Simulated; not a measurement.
Crystal: CdO, rock salt type, 2 atoms in the cell.

Level of theory: r²SCAN, all-electron LAPW, point nucleus in a development build.

k-mesh 12×12×12 Γ-centred; Fermi–Dirac smearing of 0.1 eV; no spin polarisation.

**Question.** What equilibrium volume, lattice constant and bulk modulus does this give?

**Answer.** V₀ = 13.022 Å³/atom (a₀ = 4.705 Å), B₀ = 148 GPa, B₀′ = 4.73. The points behind the fit:

| V (Å³/atom) | a (Å) | E − E(min) (meV/atom) | P (GPa) |
| --- | --- | --- | --- |
| 12.462 | 4.6369 | 11.23 | 7.22 |
| 12.869 | 4.6868 | 0.00 | 1.80 |
| 13.275 | 4.7356 | 1.35 | -2.73 |
| 13.681 | 4.7834 | 13.22 | -6.52 |
| 14.088 | 4.8303 | 33.90 | -9.69 |
